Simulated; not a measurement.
Computed with an electronic-structure code, DFT PBE, scalar-relativistic, plane waves, PAW. Settings: cutoff 420 eV, Γ-centred meshes spaced at most about 0.3 Å⁻¹, and about 0.25 Å⁻¹ or finer for metals (2π included), Gaussian smearing. No spin polarisation.

Temperature and zero-point effects are left out.

Question: Which of these relaxed structures of MgBeTe3 is the lowest in energy?
A.

```
Mg Be Te
1.0
     5.06093    0.00000    0.00000
     0.00000    5.06093    0.00000
     0.00000    0.00000    5.06093
Mg Be Te
1 1 3
Direct
  0.50000 0.50000 0.50000
  0.00000 0.00000 0.00000
  0.50000 0.00000 0.00000
  0.00000 0.50000 0.00000
  0.00000 0.00000 0.50000
```

B.

```
Mg Be Te
1.0
     3.97385   -4.55751    0.00000
     3.97385    4.55751    0.00000
    -1.38445    0.00000    4.75413
Mg Be Te
1 1 3
Direct
  0.48599 0.48599 0.46182
  0.97854 0.97854 0.18250
  0.36239 0.99976 0.37196
  0.67026 0.67026 0.04763
  0.99976 0.36239 0.37196
```

C.

```
Mg Be Te
1.0
     3.76383    0.00000    0.00000
     0.00000    3.76383    0.00000
     0.00000    0.00000    8.43556
Mg Be Te
1 1 3
Direct
  0.00000 0.00000 0.00000
  0.50000 0.50000 0.50000
  0.50000 0.50000 0.80825
  0.50000 0.50000 0.19175
  0.00000 0.00000 0.50000
```

Answer: B. The next of these, C, lies 99 meV/atom higher. Forms: B Cm; C P4/mmm; A cubic perovskite type, Pm-3m. Counting Te atoms around Be and Mg (those within 1.25 times the shortest such distance or 1.15 times the sum of covalent radii; a plus sign parts nearer from farther groups; the shortest distance is added where it is long for a bond): B has Mg 4+2, Be 3; C has Mg 8, Be 6; A has Mg 12 from 3.6 Å, Be 6. All come from invented guesses.

These runs have no spin–orbit coupling, which can matter for Te. Cells relaxed within their symmetry can be saddle points. Some candidate types were left out of the draw beforehand, so a known form may be missing.
